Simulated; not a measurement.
input.yaml

```yaml
crystal:
  lattice:
    - [14.0, 0.0, 0.0]
    - [0.0, 14.4, 0.0]
    - [0.0, 0.0, 14.8]
  atoms:
    - { symbol: Co, position: [0.5, 0.5, 0.5], spin: 5.0 }
  symmetry: { detect: false, time_reversal: true }
hamiltonian:
  xc: blyp
  pseudopotentials:
    kind: paw
    paw:
      Co: "pseudopotentials/Co.paw"
basis:
  ecutwfc: 420
  fft_grid_basis: typed
kpoints:
  mp_grid: { grid: [1, 1, 1], shift: [0, 0, 0] }
magnetization:
  spin_polarized: true
scf:
  occupations: { method: fermi_dirac, width: 0.01 }
```

Output

```
Warning: where an SCF of this run starts from atoms to list the orders of its open shells, Co (site 0, from 0) starts with 3.00 μB on its 3d shell, in the place of the 5.00 μB that the deck gives it: its open shells can hold no more by Hund's first rule. To start from spheres of the given moment, type scf.initial_density.shell_occupations: []
Engine: dft, aarch64-unknown-linux-gnu
Pseudopotentials: kind: paw
Pseudopotential: Co, paw, valence charge 17, recommended cutoff 420 eV (normal) 
Functional definition: BLYP
  parameter beta = 0.0042
  parameter a = 0.04918
  parameter b = 0.132
  parameter c = 0.2533
  parameter d = 0.349
  exchange = b88_x(beta = beta)
  correlation = lyp_c(a = a, b = b, c = c, d = d)
Crystal: 1 atoms, lattice volume = 2983.680 Å³
Basis set: ecut = 420 eV, 58327 PW (Γ), exchange–correlation on 192×200×200 points (8 copies of the dense FFT grid, shifted against one another)
Bands: 15, of which v1, the nominal top of the filled ones, is band 9 counted from 1 (8 counted from 0)
Symmetry: 1 space group operations
k-points: 1
Non-local potential: Co, projectors of the file, l = 0: 3, l = 1: 2, l = 2: 3, l = 3: 1
PAW form: soft (Blöchl's): semilocal exchange-correlation on the pseudo side does not see the compensation charge
PAW frozen core: Co, regenerated for the run's functional, and the local potential with it (the file was generated under x = pbe(κ = 0.804, μ = 0.2195149727645171), c = pbe(β = 0.06672455060314922))
PAW one-centre angular grid: Co, 590 points (default); XC on 64 Gauss nodes
Initial density: superposition of atomic densities (neutral atoms: chi_scale 0, normalization atom)
Starting moments: Σ|m| = 5 μB on 1 of 1 site
Initial wavefunctions: pseudopotential atomic-orbital guess
Functional: x = b88, c = lyp
SCF iter   1: F=—  HF=-5129.129482 eV  |F-HF|=—  |Δ(HF+E_count)|=         —  Δρ=7.28e-3 (↑1.72e-3 ↓7.28e-3)  dr2=1.85e0  dr2_m=2.16e-1  M=3.000 μB ∫|m|=3.014 μB  β_m=0.30  ethr=3.10e-3  ⟨swp⟩=12.0  Hψ=256  notcnv=0
Mixer restart at iter 1: flushing history
SCF iter   2: F=—  HF=-5129.636521 eV  |F-HF|=—  |Δ(HF+E_count)|=         —  Δρ=6.13e-3 (↑2.11e-3 ↓6.13e-3)  dr2=2.51e-1  dr2_m=2.62e-1  M=3.000 μB ∫|m|=3.046 μB  β_m=0.30  ethr=3.10e-3  ⟨swp⟩=3.0  Hψ=91  notcnv=0  defer=2
Mixer restart at iter 2: flushing history
...
SCF iter   5: F=—  HF=-5130.162172 eV  |F-HF|=—  |Δ(HF+E_count)|=   2.45e-7  Δρ=1.35e-4 (↑2.34e-5 ↓1.35e-4)  dr2=4.90e-4  dr2_m=9.55e-5  M=3.000 μB ∫|m|=3.044 μB  β_m=0.80  ethr=6.20e-6  ⟨swp⟩=2.5  Hψ=49  notcnv=0  defer=2
SCF iter   6: F=—  HF=-5130.162302 eV  |F-HF|=—  |Δ(HF+E_count)|=   1.30e-4  Δρ=5.15e-5 (↑4.23e-5 ↓5.15e-5)  dr2=3.42e-5  dr2_m=5.01e-5  M=3.000 μB ∫|m|=3.044 μB  β_m=0.68  ethr=2.88e-6  ⟨swp⟩=3.0  Hψ=53  notcnv=0  defer=2
SCF iter   7: F=—  HF=-5130.162349 eV  |F-HF|=—  |Δ(HF+E_count)|=   4.70e-5  Δρ=2.95e-5 (↑2.95e-5 ↓2.19e-5)  dr2=8.76e-6  dr2_m=1.48e-5  M=3.000 μB ∫|m|=3.044 μB  β_m=0.84  ethr=2.01e-7  ⟨swp⟩=2.0  Hψ=53  notcnv=0  defer=2
SCF iter   8: F=—  HF=-5130.162362 eV  |F-HF|=—  |Δ(HF+E_count)|=   1.30e-5  Δρ=4.16e-6 (↑4.15e-6 ↓4.16e-6)  dr2=2.16e-6  dr2_m=1.37e-7  M=3.000 μB ∫|m|=3.044 μB  β_m=0.76  ethr=5.15e-8  ⟨swp⟩=2.5  Hψ=57  notcnv=0  defer=2
SCF iter   9: F=—  HF=-5130.162361 eV  |F-HF|=—  |Δ(HF+E_count)|=   4.83e-7  Δρ=2.29e-6 (↑1.22e-6 ↓2.29e-6)  dr2=9.93e-8  dr2_m=4.49e-8  M=3.000 μB ∫|m|=3.044 μB  β_m=0.86  ethr=1.27e-8  ⟨swp⟩=2.5  Hψ=39  notcnv=0  defer=2
SCF iter  10: F=—  HF=-5130.162361 eV  |F-HF|=—  |Δ(HF+E_count)|=   9.56e-8  Δρ=2.12e-6 (↑6.58e-7 ↓2.12e-6)  dr2=1.00e-7  dr2_m=2.23e-8  M=3.000 μB ∫|m|=3.044 μB  β_m=0.93  ethr=5.84e-10  ⟨swp⟩=2.0  Hψ=39  notcnv=0  defer=2
SCF iter  11: F=—  HF=-5130.162361 eV  |F-HF|=—  |Δ(HF+E_count)|=   3.26e-8  Δρ=1.15e-6 (↑3.31e-7 ↓1.15e-6)  dr2=3.31e-8  dr2_m=6.74e-9  M=3.000 μB ∫|m|=3.044 μB  β_m=0.97  ethr=5.84e-10  ⟨swp⟩=2.0  Hψ=45  notcnv=0  defer=2
SCF iter  12: F=—  HF=-5130.162361 eV  |F-HF|=—  |Δ(HF+E_count)|=   1.84e-8  Δρ=2.11e-6 (↑2.51e-7 ↓2.11e-6)  dr2=1.02e-7  dr2_m=2.53e-8  M=3.000 μB ∫|m|=3.044 μB  β_m=0.98  ethr=1.94e-10  ⟨swp⟩=2.5  Hψ=44  notcnv=0  defer=2
SCF iter  13: F=-5130.162361 eV  HF=-5130.162361 eV  |F-HF|=7.81e-9  |Δ(HF+E_count)|=   5.57e-9  Δρ=7.41e-7 (↑1.01e-7 ↓7.41e-7)  dr2=1.24e-8  dr2_m=3.37e-9  M=3.000 μB ∫|m|=3.044 μB  ethr=1.94e-10  ⟨swp⟩=12.0  Hψ=120  notcnv=0
SCF 2 converged in 13 iterations: F = -5130.162361 eV  dr2 = 1.24e-8
iteration 13: the least curvature of the free energy that was read at this close is 0.001 (0.035 in the run's own bands): near zero (its residual is 0.003), and the free energy falls along no way that was tried (none was if the reading's last walks met no value under 0.05)
The result is that of the SCF that stage 1 started: 0.030 eV lower in free energy than the state whose close was followed first; 27 iterations were spent on what was left
at 1 of the mixer's solves, all of them in the SCFs whose states led to this one, it left a direction of its history that read negative out of its fit and stepped the other way along it
SCF converged after 13 iterations
Magnetization: 3.0000 μB (10.0000 up, 7.0000 down)
Absolute magnetization: 3.0431 μB (∫|ρ↑−ρ↓|, with the PAW one-centre terms)
Spin contamination: 0.0046 ħ² per cell (⟨S²⟩ above its minimum at these occupations)
Per-site moments (μB) at R_I (Å): [(3.0000032220328254, 5.775)]
Free energy (F): -5130.162361 eV
Harris-Foulkes:  -5130.162361 eV  (|F-HF|=7.81e-9)
Internal energy: -5130.162358 eV  (E = F + TS)
E sigma→0 (E₀):  -5130.162360 eV
Entropy (-TS):   -0.000003 eV (-0.003 meV/atom)
Fermi energy:    -4.189773 eV
--- Per-component energies (eV) ---
  E_band       = -619.724822
  E_kinetic    = 446.689897
  E_local      = -7058.590124  (includes V_loc(G=0)·N_el)
  E_nonlocal   = 465.552551
  E_hartree    = 3111.900199
  E_xc         = -151.492934
  E_vxc        = -193.971421  (∫ρ·V_xc dr)
  E_paw        = -1534.465886  (= ΣΔE_a)
  E_vpaw       = -503.215810  (= ΣTr[D̂ρ^β])
  E_aug_tail   = 0.000064  (compensation charges beyond the density's cutoff)
  E_ewald      = -409.763215
  E_core_change = 0.007090  (= ΣΔE_core)
  E_smearing   = -0.000003  (= −TS)
  E_closure    = -0.000000  (closes the sum)
  Σ components = -5130.162361   (vs F -5130.162361, Δ=0.00e0)
--- Band table (eV) ---
  k-point 0 ↑: bands = ["-99.9461", "-63.3600", "-63.3599", "-63.3042", "-6.8247", "-6.8245", "-6.3768", "-5.8719", "-5.8717", "-4.9159", "-1.1138", "-0.8955", "-0.8947", "-0.0641", "0.6278"]
  k-point 0 ↓: bands = ["-97.2801", "-60.8453", "-60.6814", "-60.6814", "-4.6397", "-4.6395", "-4.3017", "-4.0778", "-3.4101", "-3.4098", "-0.6893", "-0.6878", "-0.4932", "-0.0279", "0.6365"]
```

The run behind this took 2.2 min (wall time) on 2 threads (processor not recorded). The program was a development build.
